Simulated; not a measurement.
The guess for SiC₅ was proposed by analogy with related compounds (P6_3/mcm, No. 193). Its size is a guess.

```xyz
12
Lattice="4.7252 0.0000 0.0000 -2.3626 4.0922 0.0000 0.0000 0.0000 7.0375" Properties=species:S:1:pos:R:3 pbc="T T T"
Si    0.0000    0.0000    5.2782
Si    0.0000    0.0000    1.7594
C     2.9769    0.0000    5.2782
C     0.0000    2.7281    5.2782
C     2.3626    1.3641    5.2782
C    -1.4884    2.5781    5.2782
C     0.8742    1.5141    5.2782
C     1.4884    2.5781    1.7594
C     2.3626    1.3641    1.7594
C     0.0000    2.7281    1.7594
C    -0.8742    1.5141    1.7594
C     1.7483    0.0000    1.7594
```

Method: DFT PBE, scalar-relativistic, plane waves, PAW. Cutoff 420 eV, Gaussian smearing, Γ-centred meshes. Cell and atoms relax first on a coarse mesh, the cell is then made exact in the group found at 0.06 to 0.08 Å, and last on a converged mesh; the steps can't lower the symmetry of their start. No spin polarisation.

A guess keeps its type if space group and coordination stay and the shape of the cell changes little (axis ratios within about 15 %, angles within 6°); the volume may change.

Question: Does it keep its structure type, or change into something else?

Answer: It keeps its type. The symmetry stays P6_3/mcm (No. 193). The volume per atom grows by 3.6 %, from 11.3 to 11.8 Å³. The shortest distance goes from 1.50 Å (C–C) to 1.45 Å (C–C). The ratio c/a of the conventional cell changes by a factor of 1.09. Counting neighbours within 15 % of an atom's shortest distance, the start has C 2/3, Si 3 and the end C 2/3, Si 3.

The last run used a 12×12×4 mesh (in the run's order of axes) for its 12-atom cell and Gaussian smearing of 0.10 eV. Weakly bound directions are ill-defined at this level, which has no dispersion term. A later test with randomly moved atoms came back to the same energy, though modes that don't fit the test's cell weren't probed.

In counts of neighbours, a slash parts the counts of unlike sites.

Wall times with 12 atoms in the input, where recorded: PBE single point (2 runs), 28 to 29 s each; PBE cell relaxation (2 runs), 14 s to 3.2 min each. They ran on one thread of Arm Neoverse V2. Launch command: `dft run input.yaml --threads 1 --pin off --max-ram 2560MiB --backend cpu --events-out ev --progress --plain --runs-dir out`. This isn't a like-for-like benchmark. The hosts were shared, so the times are rough. The program was a development build.
